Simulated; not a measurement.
**Sn started on a Na site and a Na vacancy, 6.40 Å apart on the ideal sites in rocksalt NaI, 63 atoms, charge 0**

All numbers come from an electronic-structure code (PAW, plane waves, no spin–orbit coupling) at the single k point (¼, ¼, ¼) without its symmetry partners. The atoms were relaxed with PBEsol in a fixed cell; other functionals are single points on those atoms unless said otherwise. The valence top and gap of the host come from its small cell on a dense mesh, with the band extrema sought between the mesh points, lined up by the mean potential, PBEsol gap 3.60 eV, HSE06 gap 4.77 eV.

Relaxed structure:

```cif
data_structure
_symmetry_space_group_name_H-M 'P 1'
_symmetry_Int_Tables_number 1
_cell_length_a 12.8000
_cell_length_b 12.8000
_cell_length_c 12.8000
_cell_angle_alpha 90.000
_cell_angle_beta 90.000
_cell_angle_gamma 90.000
_cell_volume 2097.15
loop_
_atom_site_label
_atom_site_type_symbol
_atom_site_fract_x
_atom_site_fract_y
_atom_site_fract_z
_atom_site_occupancy
I1 I 0.25221 0.00003 0.99974 1
I2 I 0.25494 0.00012 0.49975 1
I3 I 0.25492 0.49997 0.99987 1
I4 I 0.25456 0.50025 0.50006 1
I5 I 0.74841 0.99992 0.99972 1
I6 I 0.74563 0.99977 0.49976 1
I7 I 0.74564 0.49998 0.99953 1
I8 I 0.74580 0.49960 0.49944 1
I9 I 0.00037 0.24817 0.99979 1
I10 I 0.00034 0.24374 0.49975 1
I11 I 0.00033 0.75178 0.99957 1
I12 I 0.00010 0.75628 0.49955 1
I13 I 0.50038 0.25130 0.00001 1
I14 I 0.50059 0.25348 0.50026 1
I15 I 0.50034 0.74869 0.99956 1
I16 I 0.50011 0.74640 0.49937 1
I17 I 0.00031 0.00003 0.24797 1
I18 I 0.00030 0.99988 0.75157 1
I19 I 0.00038 0.50009 0.24365 1
I20 I 0.00026 0.49985 0.75609 1
I21 I 0.50031 0.00023 0.25111 1
I22 I 0.50033 0.99977 0.74854 1
I23 I 0.50064 0.50038 0.25333 1
I24 I 0.50003 0.49964 0.74628 1
I25 I 0.25293 0.25043 0.25029 1
I26 I 0.25288 0.25028 0.74955 1
I27 I 0.25293 0.74975 0.25007 1
I28 I 0.25287 0.74963 0.74934 1
I29 I 0.74776 0.25031 0.25017 1
I30 I 0.74767 0.25023 0.74948 1
I31 I 0.74775 0.74967 0.24992 1
I32 I 0.74770 0.74952 0.74928 1
Na1 Na 0.00033 0.99997 0.99976 1
Na2 Na 0.00032 0.00006 0.49982 1
Na3 Na 0.00030 0.49998 0.99990 1
Na4 Na 0.50029 0.99999 0.99980 1
Na5 Na 0.50027 0.99992 0.49982 1
Na6 Na 0.50031 0.49999 0.99987 1
Na7 Na 0.24844 0.25012 0.99992 1
Na8 Na 0.24260 0.25017 0.49992 1
Na9 Na 0.24836 0.74992 0.99969 1
Na10 Na 0.24227 0.75011 0.49968 1
Na11 Na 0.75238 0.25006 0.99981 1
Na12 Na 0.75816 0.24973 0.49984 1
Na13 Na 0.75233 0.74989 0.99962 1
Na14 Na 0.75785 0.74981 0.49959 1
Na15 Na 0.24830 0.00001 0.24985 1
Na16 Na 0.24830 0.99994 0.74965 1
Na17 Na 0.24264 0.50003 0.24984 1
Na18 Na 0.24245 0.49993 0.74978 1
Na19 Na 0.75231 0.99997 0.24983 1
Na20 Na 0.75234 0.99990 0.74965 1
Na21 Na 0.75814 0.49996 0.24951 1
Na22 Na 0.75803 0.49989 0.74955 1
Na23 Na 0.00036 0.25339 0.25307 1
Na24 Na 0.00030 0.25326 0.74642 1
Na25 Na 0.00032 0.74675 0.25289 1
Na26 Na 0.00028 0.74646 0.74614 1
Na27 Na 0.50033 0.24729 0.24707 1
Na28 Na 0.50025 0.24676 0.75301 1
Na29 Na 0.50035 0.75329 0.24654 1
Na30 Na 0.50029 0.75276 0.75254 1
Sn1 Sn 0.50036 0.49994 0.49985 1
```

Chemical potentials μ are those of reference phases of the elements at zero temperature by the same functional (the usual solids, diamond for C, grey Sn, and the molecules H2, N2, O2, F2, Cl2, Br2 and S8).

```tsv
functional	E(defect) − E(host) − Σ nμ + q·E_VBM (eV)	monopole (eV)	alignment (eV)	formation energy at E_F = VBM (eV)	moment (μB)	wall time, shared host
PBEsol	3.83	0.00	0.00	3.83	0 (no spin)	12 s on NVIDIA GB300 (relaxation)
HSE06	4.30	0.00	0.00	4.30	0 (no spin)	72 s on NVIDIA GB300
```

HSE06 one-electron levels near the gap (the ten most localised at most), from the host's valence top:

| level (eV) | spin | filling | atoms sharing it | element of the atom with most weight |
| --- | --- | --- | --- | --- |
| -0.29 | both | 2.00 | 25.7 | spread |
| -0.26 | both | 2.00 | 21.8 | spread |
| -0.17 | both | 2.00 | 21.7 | spread |
| -0.16 | both | 2.00 | 20.3 | spread |
| -0.01 | both | 2.00 | 10.7 | I |
| 0.01 | both | 2.00 | 16.2 | I |
| 0.58 | both | 2.00 | 8.0 | Sn |
| 4.49 | both | 0.00 | 4.0 | Sn |
| 4.55 | both | 0.00 | 3.7 | Sn |
| 4.92 | both | 0.00 | 3.4 | Sn |

All elements are taken at their own reference at once; growth conditions shift these energies, within the limits that competing phases set.

One k point and a cell of this size can leave errors of several tenths of an eV in such numbers.
